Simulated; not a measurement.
# LaAgSO: a short molecular-dynamics run

What does LaAgSO do over 30 steps of 1 fs under a Langevin thermostat and barostat at 100 K and 0 GPa? The cell is a distorted structure of 8 atoms, taken as it stands, without a relaxation.

Program: an electronic-structure code. Level of theory: DFT PBE, plane waves, PAW, scalar-relativistic, no spin polarisation. These are calculated values, not measurements.

## 1. The structure to begin with

The cell holds 8 atoms (Ag2La2O2S2): a = 4.288 Å, b = 4.026 Å, c = 9.238 Å, α = 86.40°, β = 86.62°, γ = 91.33°.

Coordinates:

```
CELL_PARAMETERS angstrom
4.28543 -0.05014 0.12508
-0.05014 4.02398 0.12898
0.27874 0.28743 9.22908
ATOMIC_POSITIONS crystal
La 0.20604 0.30285 0.13397
La 0.75063 0.74072 0.84936
S 0.24070 0.29297 0.69148
S 0.82252 0.74318 0.29887
O 0.75455 0.24789 0.98815
O 0.30360 0.72757 0.99337
Ag 0.74458 0.23595 0.48675
Ag 0.26331 0.78648 0.51924
```

## 2. The run

input.yaml

```yaml
crystal:
  lattice:
    - [4.285435, -0.050144, 0.125084]
    - [-0.050144, 4.023979, 0.128982]
    - [0.278741, 0.287426, 9.229085]
  atoms:
    - { symbol: La, position: [0.206039, 0.302852, 0.133967] }
    - { symbol: La, position: [0.75063, 0.740725, 0.84936] }
    - { symbol: S, position: [0.240704, 0.292974, 0.691481] }
    - { symbol: S, position: [0.822521, 0.743181, 0.298871] }
    - { symbol: O, position: [0.754548, 0.247892, 0.988148] }
    - { symbol: O, position: [0.303597, 0.72757, 0.99337] }
    - { symbol: Ag, position: [0.744576, 0.235954, 0.48675] }
    - { symbol: Ag, position: [0.26331, 0.786477, 0.51924] }
kpoints:
  mp_grid: { grid: [4, 4, 2] }
magnetization:
  spin_polarized: false
scf:
  occupations: { method: cold, width: 0.15 }
hamiltonian:
  pseudopotentials: { kind: paw }
  xc: pbe
basis:
  ecutwfc: 420
md:
  timestep: 1.0
  n_steps: 30
  ensemble: npt_langevin
  temperature: 100.0
  initial_velocities: maxwell_boltzmann
  seed: 301064
  pressure: 0.0
```

Launch:

```sh
dft run input.yaml --threads 2 --pin off --max-ram 2560MiB --backend cpu --events-out ev --progress --plain --runs-dir out
```

The program printed, shortened:

```text
Warning: md: disabling space-group detection — thermal motion breaks the input geometry's symmetry, so no spatial operation reduces the k-mesh or symmetrises the density; time reversal is kept, so that k and −k are solved as one point where they differ and the mesh holds both, and exact [...]
Warning: RAYON_NUM_THREADS=2 ignored (pool sized by the plan → 2); use --threads N
[...]
Pseudopotentials: kind: paw
Pseudopotential: La, paw, valence charge 11, recommended cutoff 420 eV (normal), La.paw
Pseudopotential: S, paw, valence charge 6, recommended cutoff 420 eV (normal), S.paw
Pseudopotential: O, paw, valence charge 6, recommended cutoff 420 eV (normal), O.paw
Pseudopotential: Ag, paw, valence charge 19, recommended cutoff 420 eV (normal), Ag.paw
Functional definition: PBE
[...]
Crystal: 8 atoms, lattice volume = 158.825 Å³
Basis set: ecut = 420 eV (smoothed over ±3.0 %; plane waves to 437.0 eV, density to 1747.9 eV), 3299 PW (Γ), exchange–correlation on 60×60×128 points (8 copies of the dense FFT grid, shifted against one another)
Bands: 51, of which v1, the nominal top of the filled ones, is band 42 counted from 1 (41 counted from 0)
Symmetry: 1 space group operations
k-points: 20 of 32 (time reversal used)
[...]
SCF iter   1: F=—  HF=-30630.208746 eV  |F-HF|=—  |Δ(HF+E_count)|=         —  Δρ=2.43e-3  dr2=7.06e-3  ethr=1.77e-3  ⟨swp⟩=7.2  Hψ=4139  notcnv=0
[...]
md step     0: t =     0.00 fs  T =    87.5 K  F+E_penalty+E_count = -30630.21540304 eV  E_kin = 0.090482 eV  conserved = -30630.16859199 eV  P_inst = -0.1624 GPa  V = 158.8250 Å³  selection 1  (10 SCF iters)
[...]
md step     1: t =     1.00 fs  T =    96.5 K  F+E_penalty+E_count = -30630.22143139 eV  E_kin = 0.099806 eV  conserved = -30630.16859752 eV  P_inst = -0.1626 GPa  V = 158.8051 Å³  selection 1  (7 SCF iters)
[...]
SCF iter   5: F=—  HF=-30630.230518 eV  |F-HF|=—  |Δ(HF+E_count)|=   7.36e-6  S|Δr|=  4.64e-12  Δρ=7.35e-6  dr2=8.43e-8  ethr=8.31e-10  ⟨swp⟩=2.0  Hψ=1801  notcnv=0
```

## 3. The log goes on

The log, continued, shortened:

```text
SCF iter   6: F=—  HF=-30630.230518 eV  |F-HF|=—  |Δ(HF+E_count)|=   8.31e-9  S|Δr|=  2.46e-12  Δρ=4.87e-6  dr2=3.40e-8  ethr=1.00e-10  ⟨swp⟩=2.0  Hψ=1819  notcnv=0
[...]
md step     2: t =     2.00 fs  T =   111.6 K  F+E_penalty+E_count = -30630.23051819 eV  E_kin = 0.115428 eV  conserved = -30630.16860398 eV  P_inst = -0.1685 GPa  V = 158.7856 Å³  selection 1  (7 SCF iters)
[...]
md step     9: t =     9.00 fs  T =   258.7 K  F+E_penalty+E_count = -30630.35565502 eV  E_kin = 0.267506 eV  conserved = -30630.16870477 eV  P_inst = -0.2051 GPa  V = 158.2056 Å³  selection 1  (4 SCF iters)
[...]
md step    16: t =    16.00 fs  T =   349.5 K  F+E_penalty+E_count = -30630.50734204 eV  E_kin = 0.361451 eV  conserved = -30630.16879338 eV  P_inst = -0.5719 GPa  V = 157.7017 Å³  selection 1  (4 SCF iters)
[...]
  atom   4  S     -0.17220456     0.12003508     0.07238317
  atom   5  O     -0.25722464     0.31742475     0.24016999
  atom   6  O      0.03886267    -0.64666340     0.66831733
  atom   7  Ag     0.26864352     0.30285883    -0.01542429
  atom   8  Ag    -0.41465916    -0.16819536    -0.43504877
[...]
--- Stress (GPa, compression-positive) ---
       -2.822277       1.139763      -0.826123
        1.139763       3.003545      -4.199253
       -0.826123      -4.199253       0.115769
  P = ⅓ Tr σ = 0.0990 GPa (0.990 kbar)
--- MD trajectory: 30 steps, t = 0.0 → 30.0 fs ---
  final state: T = 353.2 K   F+E_penalty+E_count = -30630.65888176 eV   E_kin = 0.365250 eV
  conserved energy: peak-to-peak 2.040e-4 eV (2.550e-5 eV/atom) over 30.0 fs
  cell: V = 155.2458 Å³ at the end; means of 31 rows, the approach among them: V = 157.5199 Å³, P_inst = -0.2894 GPa
  mean static stress (GPa): xx -3.1924  yy 2.5290  zz -0.8148  yz -4.2524  xz -1.1550  xy 1.0213
  the result is of one more SCF, on plane waves selected at the last cell: its energy does not rank with the rows'
```

It took 1.8 min on 2 threads of Intel Xeon Platinum 8488C (Sapphire Rapids), shared host; peak memory 0.65 GiB.

## 4. Frames and traces

The trajectory, every 2 steps (energies from step 0); msd is the mean square displacement from the start, the centre of mass held:

| time (fs) | T (K) | potential energy change (meV/atom) | conserved energy change (meV/atom) | volume (Å³/atom) | pressure (GPa) | msd O (Å²) | msd S (Å²) | msd La (Å²) | msd Ag (Å²) |
| --- | --- | --- | --- | --- | --- | --- | --- | --- | --- |
| 0.0 | 88 | 0.0 | 0.00 | 19.85 | -0.2 | 0.000 | 0.000 | 0.000 | 0.000 |
| 2.0 | 112 | -1.9 | 0.00 | 19.85 | -0.2 | 0.000 | 0.000 | 0.000 | 0.000 |
| 4.0 | 145 | -5.1 | 0.00 | 19.84 | -0.2 | 0.000 | 0.000 | 0.000 | 0.000 |
| 6.0 | 175 | -9.6 | -0.01 | 19.82 | -0.2 | 0.001 | 0.000 | 0.000 | 0.000 |
| 8.0 | 221 | -14.8 | -0.01 | 19.79 | -0.2 | 0.003 | 0.000 | 0.000 | 0.000 |
| 10.0 | 275 | -20.3 | -0.02 | 19.76 | -0.2 | 0.005 | 0.001 | 0.000 | 0.000 |
| 12.0 | 312 | -26.0 | -0.02 | 19.75 | -0.3 | 0.008 | 0.001 | 0.000 | 0.000 |
| 14.0 | 332 | -31.5 | -0.02 | 19.74 | -0.5 | 0.013 | 0.001 | 0.001 | 0.000 |
| 16.0 | 350 | -36.5 | -0.03 | 19.71 | -0.6 | 0.018 | 0.002 | 0.001 | 0.000 |
| 18.0 | 361 | -41.1 | -0.02 | 19.68 | -0.6 | 0.025 | 0.003 | 0.001 | 0.001 |
| 20.0 | 372 | -45.1 | -0.02 | 19.65 | -0.6 | 0.032 | 0.004 | 0.001 | 0.001 |
| 22.0 | 379 | -48.4 | -0.02 | 19.61 | -0.5 | 0.041 | 0.005 | 0.002 | 0.001 |
| 24.0 | 393 | -51.1 | -0.03 | 19.57 | -0.4 | 0.050 | 0.006 | 0.002 | 0.001 |
| 26.0 | 370 | -53.1 | -0.02 | 19.52 | -0.2 | 0.060 | 0.008 | 0.002 | 0.001 |
| 28.0 | 361 | -54.5 | -0.02 | 19.46 | 0.1 | 0.070 | 0.010 | 0.003 | 0.001 |
| 30.0 | 353 | -55.4 | -0.02 | 19.41 | 0.4 | 0.080 | 0.012 | 0.003 | 0.001 |

time (fs), T (K) and a bar:
```
      0.0         88 
      1.0         97 #
      3.0        125 ####
      4.0        145 ######
      5.0        159 #######
      7.0        201 ###########
      8.0        221 #############
      9.0        259 #################
     10.0        275 ###################
     12.0        312 ######################
     13.0        324 ########################
     14.0        332 ########################
     16.0        350 ##########################
     17.0        360 ###########################
     18.0        361 ###########################
     20.0        372 ############################
     21.0        388 ##############################
     22.0        379 #############################
     23.0        379 #############################
     25.0        370 ############################
     26.0        370 ############################
     27.0        361 ###########################
     29.0        356 ###########################
     30.0        353 ###########################
```

## 5. Positions and forces

Positions (Å) and forces (eV/Å):

```xyz
8
Lattice="4.285 -0.050 0.125 -0.050 4.023 0.129 0.279 0.287 9.227" Properties=species:S:1:pos:R:3:forces:R:3 pbc="T T T" time_fs=4.0 T=145 dE=-0.0406
La    0.906    1.246    1.296    0.729   -1.670   -0.652
La    3.419    3.181    8.029    0.259    0.490    0.806
S     1.216    1.362    6.444    0.343   -0.625   -0.213
S     3.573    3.041    2.961   -0.446    0.285    0.789
O     3.486    1.243    9.249    0.486    0.163    0.177
O     1.538    3.210    9.273   -1.220    1.087   -0.382
Ag    3.310    1.055    4.619    0.241    0.359   -0.074
Ag    1.232    3.301    4.928   -0.394   -0.089   -0.451
8
Lattice="4.281 -0.050 0.125 -0.050 4.020 0.129 0.278 0.287 9.219" Properties=species:S:1:pos:R:3:forces:R:3 pbc="T T T" time_fs=8.0 T=221 dE=-0.1183
La    0.907    1.243    1.289    0.724   -1.480   -0.768
La    3.419    3.172    8.024    0.263    0.558    0.731
S     1.222    1.356    6.431    0.326   -0.610   -0.175
S     3.570    3.046    2.967   -0.406    0.268    0.701
O     3.475    1.244    9.251    0.475    0.201    0.215
O     1.518    3.232    9.238   -1.229    0.792   -0.172
Ag    3.303    1.058    4.619    0.252    0.355   -0.073
Ag    1.230    3.297    4.924   -0.405   -0.084   -0.459
8
Lattice="4.278 -0.050 0.125 -0.050 4.017 0.129 0.278 0.287 9.214" Properties=species:S:1:pos:R:3:forces:R:3 pbc="T T T" time_fs=11.0 T=294 dE=-0.1853
La    0.909    1.239    1.283    0.706   -1.315   -0.868
La    3.421    3.166    8.021    0.249    0.619    0.688
S     1.227    1.350    6.422    0.309   -0.590   -0.149
S     3.567    3.050    2.972   -0.370    0.255    0.627
O     3.469    1.246    9.254    0.437    0.234    0.236
O     1.496    3.255    9.208   -1.178    0.530    0.000
Ag    3.299    1.060    4.620    0.261    0.350   -0.072
Ag    1.229    3.294    4.921   -0.412   -0.082   -0.462
8
Lattice="4.276 -0.050 0.125 -0.050 4.015 0.129 0.278 0.287 9.209" Properties=species:S:1:pos:R:3:forces:R:3 pbc="T T T" time_fs=15.0 T=334 dE=-0.2725
La    0.910    1.235    1.277    0.651   -1.104   -0.997
La    3.426    3.159    8.020    0.199    0.706    0.655
S     1.234    1.343    6.413    0.287   -0.545   -0.120
S     3.562    3.058    2.983   -0.318    0.232    0.515
O     3.464    1.248    9.262    0.347    0.301    0.256
O     1.457    3.293    9.174   -1.015    0.157    0.212
Ag    3.296    1.064    4.622    0.261    0.337   -0.066
Ag    1.227    3.292    4.918   -0.412   -0.085   -0.456
8
Lattice="4.272 -0.050 0.125 -0.050 4.011 0.129 0.278 0.287 9.200" Properties=species:S:1:pos:R:3:forces:R:3 pbc="T T T" time_fs=19.0 T=369 dE=-0.3451
La    0.911    1.227    1.269    0.583   -0.951   -1.039
La    3.429    3.151    8.016    0.148    0.808    0.585
S     1.240    1.332    6.402    0.264   -0.486   -0.080
S     3.555    3.067    2.995   -0.272    0.204    0.402
O     3.464    1.250    9.266    0.211    0.353    0.261
O     1.412    3.330    9.139   -0.784   -0.158    0.379
Ag    3.291    1.067    4.622    0.264    0.331   -0.057
Ag    1.224    3.287    4.912   -0.414   -0.101   -0.451
8
Lattice="4.268 -0.050 0.125 -0.050 4.008 0.128 0.278 0.286 9.191" Properties=species:S:1:pos:R:3:forces:R:3 pbc="T T T" time_fs=22.0 T=379 dE=-0.3872
La    0.912    1.220    1.263    0.527   -0.870   -1.016
La    3.431    3.145    8.013    0.102    0.887    0.505
S     1.245    1.321    6.394    0.248   -0.429   -0.048
S     3.549    3.074    3.003   -0.242    0.179    0.319
O     3.465    1.251    9.266    0.091    0.371    0.260
O     1.376    3.354    9.116   -0.577   -0.345    0.475
Ag    3.287    1.069    4.620    0.265    0.326   -0.050
Ag    1.222    3.282    4.906   -0.414   -0.119   -0.446
8
Lattice="4.261 -0.050 0.124 -0.050 4.001 0.128 0.277 0.286 9.177" Properties=species:S:1:pos:R:3:forces:R:3 pbc="T T T" time_fs=26.0 T=370 dE=-0.4251
La    0.912    1.211    1.253    0.451   -0.797   -0.920
La    3.433    3.136    8.006    0.036    0.993    0.349
S     1.251    1.306    6.381    0.225   -0.353    0.010
S     3.540    3.083    3.015   -0.204    0.147    0.194
O     3.463    1.254    9.263   -0.078    0.363    0.256
O     1.325    3.380    9.085   -0.283   -0.528    0.585
Ag    3.281    1.073    4.615    0.268    0.315   -0.033
Ag    1.220    3.274    4.897   -0.415   -0.140   -0.441
8
Lattice="4.253 -0.050 0.124 -0.050 3.994 0.128 0.277 0.285 9.159" Properties=species:S:1:pos:R:3:forces:R:3 pbc="T T T" time_fs=30.0 T=353 dE=-0.4435
La    0.912    1.201    1.243    0.381   -0.744   -0.774
La    3.433    3.128    7.996   -0.044    1.090    0.167
S     1.259    1.290    6.366    0.200   -0.272    0.076
S     3.530    3.090    3.027   -0.172    0.120    0.072
O     3.461    1.259    9.258   -0.257    0.317    0.240
O     1.273    3.398    9.057    0.039   -0.647    0.668
Ag    3.274    1.077    4.609    0.269    0.303   -0.015
Ag    1.217    3.265    4.883   -0.415   -0.168   -0.435
```

## 6. Outcome

```
                              quantity                                    value
                                length                         30 steps of 1 fs
      temperature, first and last step                             88 and 353 K
              temperature, second half            mean 366 K, from 334 to 393 K
         potential energy, second half              -47 meV/atom from the start
largest change of the conserved energy                            0.03 meV/atom
           volume, first and last step                  19.85 and 19.41 Å³/atom
 mean square displacement, second half  O 0.045, S 0.006, La 0.002, Ag 0.001 Å²
```

**Reading.** Against a set 100 K the second half averages 366 K with a spread of 14 K (in equilibrium 8 atoms would scatter by about 29 K, over a far longer run). The conserved energy strays from its start by at most 0.03 meV/atom, under 0.1 % of the mean kinetic energy, which is good for a step of 1 fs. No atom gets farther than 0.39 Å from its start, with the drift of the whole removed, against a typical distance of 2.4 Å between sites at the start. The volume changes by -2.3 % from first to last step, and is still moving at the end, so it is no equilibrium value. Averages from a run of 30 fs with 8 atoms are rough.
